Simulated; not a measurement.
## LiNdSi (P4/mmm)

The calculation used DFT PBE, scalar-relativistic, plane waves, PAW, and for the lanthanide a 4f-in-core norm-conserving potential.

Settings: cutoff 660 eV, Γ-centred mesh 12×12×10 on the computed 3-atom cell, Gaussian smearing of 0.10 eV; no spin polarisation.

The structure is relaxed at this level of theory with its symmetry kept, and needn't be the ground state of this composition.

```
CELL_PARAMETERS angstrom
4.16710 0.00000 0.00000
0.00000 4.16710 0.00000
0.00000 0.00000 5.01868
ATOMIC_POSITIONS crystal
Li 0.00000 0.00000 0.50000
Nd 0.50000 0.50000 0.00000
Si 0.00000 0.00000 0.00000
```

(1) Kohn–Sham band gap?

(2) Density of states at the Fermi level?

Spin-orbit coupling is left out, which matters for the bands of heavy elements.

Answers

(1) none (metal).

(2) 1.6 states/eV per cell.

Another cell of LiNdSi relaxed alike, in P6_3/mmc, lies 0.38 eV/atom lower, so this cell isn't the stable form at this level.

The cell was found from a structure generator's guess, not taken from experiment.

The lanthanide is trivalent by construction, without f bands, f moments or other valences.

Wall-clock times, where recorded: PBE single point (3 atoms), 45 s; PBE cell relaxation (2 runs, 3 to 6 atoms), 2.4 to 2.9 min each. They ran on one thread of Intel Xeon at 2.7 GHz. The times give a sense of scale, and aren't a controlled comparison. The hosts were shared, and the program was a development build.
